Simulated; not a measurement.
**Relaxing In3Ru**

Theory: DFT r2SCAN, scalar-relativistic, plane waves, PAW. Cutoff 500 eV, Γ-centred k mesh, Gaussian smearing, no spin polarisation in the final step.

The start puts In3Ru on the Cu3Au (L1_2) structure type (Pm-3m, No. 221), with Ru in place of Au, In in place of Cu, at a guessed volume.

```xyz
4
Lattice="4.4712 0.0000 0.0000 0.0000 4.4712 0.0000 0.0000 0.0000 4.4712" Properties=species:S:1:pos:R:3 pbc="T T T"
In    0.0000    2.2356    2.2356
In    2.2356    0.0000    2.2356
In    2.2356    2.2356    0.0000
Ru    0.0000    0.0000    0.0000
```

Cell and atoms relax at zero pressure; the relaxation can't lower the symmetry of the start. After a coarse first stage the cell is made exact in the group found at 0.06 Å.

The zero of energy is the elements' standard structures at the same level; no fitted shifts are applied.

**Question.** What does it relax into?

**Answer.** It keeps Pm-3m (No. 221). The result has the Cu3Au (L1_2) structure. Conventional cell: a = 4.251 Å. Around In lie 4 Ru at 3.01 Å and 8 In at 3.01 Å; around Ru lie 12 In at 3.01 Å.

```xyz
4
Lattice="4.2505 0.0000 0.0000 0.0000 4.2505 0.0000 0.0000 0.0000 4.2505" Properties=species:S:1:pos:R:3 pbc="T T T"
In    0.0000    2.1253    2.1253
In    2.1253    0.0000    2.1253
In    2.1253    2.1253    0.0000
Ru    0.0000    0.0000    0.0000
```

**Question.** What are its volume, energy, density and gap?

**Answer.** The volume per atom is 19.20 Å³, the density is 9.63 g/cm³ and the energy over the elements is 0.22 eV/atom. The gap on the 12×12×12 mesh is 0 eV (a metal).

The final run used a 12×12×12 mesh on its 4-atom cell and 0.10 eV smearing. For metals, differences of a few meV/atom aren't resolved. A structure relaxed within its symmetry needn't be a true minimum.

Cost: 3 runs of about 2.6 core-minutes in all, on Arm Neoverse V1 (shared hosts).